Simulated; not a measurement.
## CaSn₃: settings compared

Launch command:

```bash
dft run input.yaml --threads 1 --pin off --max-ram 2560MiB --backend cpu --events-out ev --progress --plain --runs-dir out
```

input.yaml:

```yaml
crystal:
  lattice:
    - [4.632, 0.0, 0.0]
    - [0.0, 4.632, 0.0]
    - [0.0, 0.0, 4.632]
  atoms:
    - { symbol: Ca, position: [0.0, 0.0, 0.0] }
    - { symbol: Sn, position: [0.0, 0.5, 0.5] }
    - { symbol: Sn, position: [0.5, 0.0, 0.5] }
    - { symbol: Sn, position: [0.5, 0.5, 0.0] }
  symmetry: { tolerance: 0.0003 }
kpoints:
  mp_grid: { grid: [4, 4, 4], shift: [0, 0, 0] }
magnetization:
  spin_polarized: false
scf:
  occupations: { method: fermi_dirac, width: 0.0538 }
hamiltonian:
  pseudopotentials: { kind: paw }
  xc: r2scan
basis:
  ecutwfc: 500
output:
  forces: true
  stress: true
  eigenvalues: true
relax:
  max_steps: 40
  cell: {}
```

Origin of the cell: a known structure type with other elements, at an estimated volume, so it need not be a known compound.

Output of this run (shortened):

```
Pseudopotentials: kind: paw
Pseudopotential: Ca, paw, valence charge 10, recommended cutoff 500 eV (meta_gga), Ca.paw
Pseudopotential: Sn, paw, valence charge 14, recommended cutoff 500 eV (meta_gga), Sn.paw
Functional definition: r2SCAN
  exchange = r2scan_x(k0 = k0, k1 = k1, a1 = a1)
  correlation = r2scan_c
Crystal: 4 atoms, lattice volume = 99.382 Å³
Basis set: ecut = 500 eV, 2517 PW (Γ), exchange–correlation on 144×144×144 points (64 copies of the dense FFT grid, shifted against one another)
Bands: 32, of which v1, the nominal top of the filled ones, is band 26 counted from 1 (25 counted from 0)
Symmetry: 48 space group operations
Space group: Pm-3m (ITA 221), of the structure as read, at distance tolerance 1.4e-3 Å
[… 7 lines left out …]
Initial density: superposition of atomic densities (neutral atoms: chi_scale 0, normalization atom), corrected by the library's trained network
Functional: x = r2scan, c = r2scan; τ floored in thin density (d = 2e-4 eV/Å³)
SCF iter   1: F=—  HF=-19938.733650 eV  Δρ=6.36e-3  dr2=5.47e-2  dr2_τ=6.92e-3
SCF iter   2: F=—  HF=-19938.823885 eV  Δρ=3.92e-3  dr2=2.99e-2  dr2_τ=1.77e-4  defer=7
SCF iter   3: F=—  HF=-19938.819588 eV  Δρ=9.18e-4  dr2=2.09e-3  dr2_τ=1.48e-4  defer=7
SCF iter   4: F=—  HF=-19938.819696 eV  Δρ=3.07e-4  dr2=1.61e-4  dr2_τ=3.61e-6  defer=7
SCF iter   5: F=—  HF=-19938.819721 eV  Δρ=1.00e-4  dr2=2.06e-5  dr2_τ=3.48e-7  defer=7
SCF iter   6: F=—  HF=-19938.819731 eV  Δρ=2.95e-5  dr2=1.10e-6  dr2_τ=1.74e-8  defer=7
SCF iter   7: F=—  HF=-19938.819731 eV  Δρ=9.55e-6  dr2=1.35e-7  dr2_τ=1.97e-9  defer=7
SCF iter   8: F=-19938.819732 eV  HF=-19938.819732 eV  Δρ=1.98e-6  dr2=5.37e-9  dr2_τ=9.45e-11
relax step   1: F+E_penalty+E_count = -19938.819732 eV  Δ(F+E_penalty+E_count) = +0.000e0 eV  max|allowed force component| = 0.0 eV/Å  Δτ_max = 0.0000 Å  P = +3.252 GPa  Ω = 99.382 Å³  (8 SCF […]
relax step   2: F+E_penalty+E_count = -19938.870051 eV  Δ(F+E_penalty+E_count) = -5.032e-2 eV  max|allowed force component| = 0.0 eV/Å  Δτ_max = 0.0000 Å  P = -0.934 GPa  Ω = 107.655 Å³  ener […]
relax step   3: F+E_penalty+E_count = -19938.876751 eV  Δ(F+E_penalty+E_count) = -6.699e-3 eV  max|allowed force component| = 0.0 eV/Å  Δτ_max = 0.0000 Å  P = -0.125 GPa  Ω = 105.691 Å³  ener […]
relax step   4: F+E_penalty+E_count = -19938.876877 eV  Δ(F+E_penalty+E_count) = -1.263e-4 eV  max|allowed force component| = 0.0 eV/Å  Δτ_max = 0.0000 Å  P = +0.007 GPa  Ω = 105.394 Å³  ener […]
relax step   5: F+E_penalty+E_count = -19938.877267 eV  Δ(F+E_penalty+E_count) = -3.894e-4 eV  max|allowed force component| = 0.0 eV/Å  Δτ_max = 0.0000 Å  P = +0.011 GPa  Ω = 105.394 Å³  stress off target by 1.07e-2 GPa […]
SCF 5 converged in 5 iterations: F = -19938.877267 eV  dr2 = 3.90e-11
basis re-selected at this cell: Δ(F+E_penalty+E_count) = -3.894e-4 eV, ΔP = +0.004 GPa vs the last step (what re-selecting the basis moved, of the pressure what is left beyond the Pulay corre […]
SCF converged after 5 iterations
Free energy (F): -19938.877267 eV
Harris-Foulkes:  -19938.877267 eV  (|F-HF|=4.73e-11)
Internal energy: -19938.836775 eV  (E = F + TS)
E sigma→0 (E₀):  -19938.857021 eV
Entropy (-TS):   -0.040491 eV (-10.123 meV/atom)
Fermi energy:    10.762202 eV
--- Per-component energies (eV) ---
  E_band       = -397.830907
  E_kinetic    = 838.307881
  E_local      = -3179.627653  (includes V_loc(G=0)·N_el)
  E_nonlocal   = -35.566431
  E_hartree    = 1804.040291
  E_xc         = -1261.572224
  E_vxc        = -508.976723  (∫ρ·V_xc dr)
  E_paw        = -13341.014589  (= ΣΔE_a)
  E_vpaw       = -1151.982128  (= ΣTr[D̂ρ^β])
  E_aug_tail   = -0.000005  (compensation charges beyond the density's cutoff)
  E_vtau       = 31.933530  (kinetic-family band-sum trace: ∫τ·v_τ [+ j·A + Jᵃ·Aᵃ] dr)
  E_ewald      = -4765.389340
  E_core_change = 1.985294  (= ΣΔE_core)
  E_smearing   = -0.040491  (= −TS)
  Σ components = -19938.877267   (vs F -19938.877267, Δ=0.00e0)
--- Forces (eV/Å), atoms counted from 1 ---
  atom   1  Ca     0.000000     0.000000    -0.000000
  atom   2  Sn     0.000000    -0.000000    -0.000000
  atom   3  Sn    -0.000000     0.000000     0.000000
  atom   4  Sn    -0.000000    -0.000000     0.000000
  max |Σ_I F_I| component: 0.0 eV/Å
--- Stress (GPa, compression-positive) ---
        0.010708      -0.000000       0.000000
       -0.000000       0.010708      -0.000000
        0.000000      -0.000000       0.010708
  P = ⅓ Tr σ = 0.0107 GPa (0.107 kbar)
--- Relaxed structure (4 steps of the walk, 4 accepted, 1 SCFs on fresh bases) ---
  F+E_penalty+E_count = -19938.877267 eV   max|allowed force component| = 0.0 eV/Å   (the final SCF, on the basis selected at the relaxed cell)
  cell:  # Å, volume = 105.3935 Å³
    - [4.723580, 0.0, 0.0]
    - [0.0, 4.723580, 0.0]
    - [0.0, 0.0, 4.723580]
  atoms:
    - { symbol: Ca, position: [0.0, 0.0, 0.0] }
    - { symbol: Sn, position: [0.0, 0.5, 0.5] }
    - { symbol: Sn, position: [0.5, 0.0, 0.5] }
    - { symbol: Sn, position: [0.5, 0.5, 0.0] }
```

The same input was run again with these changes:

1. `scf.occupations.method` fermi_dirac → cold; `scf.occupations.width` 0.0538 → 0.005; `basis.ecutwfc` 500 → "550 eV"; `hamiltonian.dispersion` default → d4
2. `scf.mixing.algorithm` default → anderson; `scf.mixing.beta` default → 0.2; `scf.mixing.ndim` default → 16; `scf.mixing.preconditioner` default → ldos; `scf.occupations.width` 0.0538 → 0.01
3. `kpoints.mp_grid.grid` [4, 4, 4] → [3, 3, 3]
4. `scf.algorithm` default → direct_min

| run | end | SCF iterations | volume (Å³/atom) | max force component (eV/Å) | moment (μB) | ΔE(σ→0) (meV/atom) |
| --- | --- | --- | --- | --- | --- | --- |
| base | converged | 32 | 26.35 | 0.000 | – | 0 |
| 1 | converged | 27 | 26.07 | 0.000 | – | – |
| 2 | converged | 65 | 26.39 | 0.000 | – | 2.56 |
| 3 | converged | 26 | 26.11 | 0.000 | – | -58.71 |
| 4 | converged | 28 | 26.35 | 0.000 | – | 0.00 |

Energies are compared only where functional, datasets, charge and starting cell are the same.

Not properties of the system: run 3 (too coarse or loose: `kpoints.mp_grid.grid` = [3, 3, 3]).

Caveats of the base run: the k mesh is coarse if the cell is a metal; the relaxation held the start's symmetry, so the end may be a saddle point.

Run 1: the relaxed geometry lies near a switch of the dispersion coefficients.

The base run ran for 20 s of wall time on 1 CPU thread(s) of a shared host, from the program's own first density.
